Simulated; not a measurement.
## NdBi in the antiNiAs structure

Level of theory: DFT, PBEsol, scalar-relativistic, collinear spin; plane waves to 420 eV with PAW datasets, Γ-centred 8×8×6 mesh, 0.05 eV Gaussian smearing; PAW files: the program's generated set soft_2.

```yaml
crystal:
  lattice:
    - [4.70849, 0.00000, 0.00000]
    - [-2.35424, 4.07767, 0.00000]
    - [0.00000, 0.00000, 7.11406]
  atoms:
    - { symbol: Nd, position: [0.33333, 0.66667, 0.25000] }
    - { symbol: Nd, position: [0.66667, 0.33333, 0.75000] }
    - { symbol: Bi, position: [0.00000, 0.00000, 0.00000] }
    - { symbol: Bi, position: [0.00000, 0.00000, 0.50000] }
```

This is a trial structure; measured cells of the compound in the Crystallography Open Database are in space group Fm-3m (rock salt).

Magnetic state: ferromagnetic, site spin moments Nd 3.39; Bi -0.05 μB.

Cell and atoms are those of this level's equilibrium.

Path: Γ–M–K–Γ–A–L–H–A | L–M | H–K, with Γ = (0.000, 0.000, 0.000), M = (0.500, 0.000, 0.000), K = (0.333, 0.333, 0.000), A = (0.000, 0.000, 0.500), L = (0.500, 0.000, 0.500), H = (0.333, 0.333, 0.500) in reciprocal vectors of the calculation's cell.

Bands as a text map, energy in eV from the Fermi level (dashes), each leg drawn with the same width, + spin up, o spin down, # both:
```
  2.86 |##oo###o##############o###oooooo#ooo###   o +o#oooo######oooooo####
  2.57 |#o##o#####oooooo##ooo##ooo###oo#o###ooo#ooo#o#o############ooo#oooo
  2.29 |o#oo#oooo##ooooo#oo##o oo###o####     oo###ooo#o#o   oo##oo###ooooo
  2.00 |#o###o##ooo#ooooo##oo#oo###o##ooooooooooooooooo###oooo#oo##oooooooo
  1.71 |o+####oo##oo#oo#o###+o###o##oo#ooooooooo####ooo#ooooo#oo#oo###ooooo
  1.43 |###ooooooo#++# #+oo####++#o    ## +++###o  o###   ++#o++ooo  o##   
  1.14 |+#         oo##oo   #++#o        #ooo             oo##oo        ###
  0.86 |o #   ++++++#  #+  o ooo                               ++++    +#  
  0.57 |+++#++++++##++++###+++++#++++++++++++++++++++++++++++++++++++++++++
  0.29 |++++###+##+++++++++++++++++++++++++++++++++++++++++++++++++++++#+++
  0.00 |+++++++#+++++++++++++++++#+++++++++++++++++++++++++++++####+++#++++
 -0.29 |+++++++++++++++++++++++++++++++++            +++++    o++++    ++++
 -0.57 |##+++++++++++  +++++####+        ++++++++++++     +++#+++++++#++   
 -0.86 |+ o   ooo          o ++ o#o                         o+ooooo o+     
 -1.14 | ++oo#+++o        o++  ++++ooooooooooo      oooooooo##+++++ +      
 -1.43 | oo##oo  +o     o##oo  oooo#+####################+#+#ooo   #ooo    
 -1.71 |##+  +######oooo#+ +###++++ oo+++++++++  +++++++oo+# ++####+#++##oo
 -2.00 | +o      +++#++#    +       ++#o              o#++  #oo+++  +o   ++
 -2.29 |  +         +o +   o       o   +oo           o+     o#+      +     
 -2.57 |   #         ##   o+       +    ++ooooooo  oo+    o#+ #o     o#oo##
 -2.86 |    #o#######+ ooo+       o       +++++++##++     ++o  +#####+++#  
 -3.14 |     +      o####+       o+                         +#o          ##
 -3.43 |     o   oo#+   +#       +                            +o           
 -3.71 |   o#+###++       #     #                              +###        
 -4.00 |oo#+               #ooo#                                           
 -4.29 |++                  +++                                            
 -4.57 |                                                                   
 -4.86 |                                                                   
        Γ      M      K      Γ      A      L      H      AL       MH      K
```

By these bands, is it a metal or an insulator, and if it has a gap, where are the band edges on this path?

A metal: bands cross the Fermi level.

Without a U the open 4f shell is pinned at the Fermi level, an artefact: in the real crystal it splits into occupied and empty levels away from it, and its large orbital moment is missing here. No spin–orbit coupling, a notable omission for heavy elements. The run wasn't fully tested for a lower electronic state. Site moments are of spin, integrated over atomic spheres. The run holds 0.5 f electrons more on Nd than the trivalent ion has, so it is between trivalent and divalent here. In such compounds it is trivalent as a rule, so this state is likely an artefact, and the extra f charge swells the ion. No antiparallel order was tried.

The state of the open shells isn't shown to be the lowest, and forces and pressures are less sure for it.

Run time: the run behind this (4 atoms in its input, 2 SCF iterations) took 74 s (wall time) on 4 threads (processor not recorded). The program was a development build.
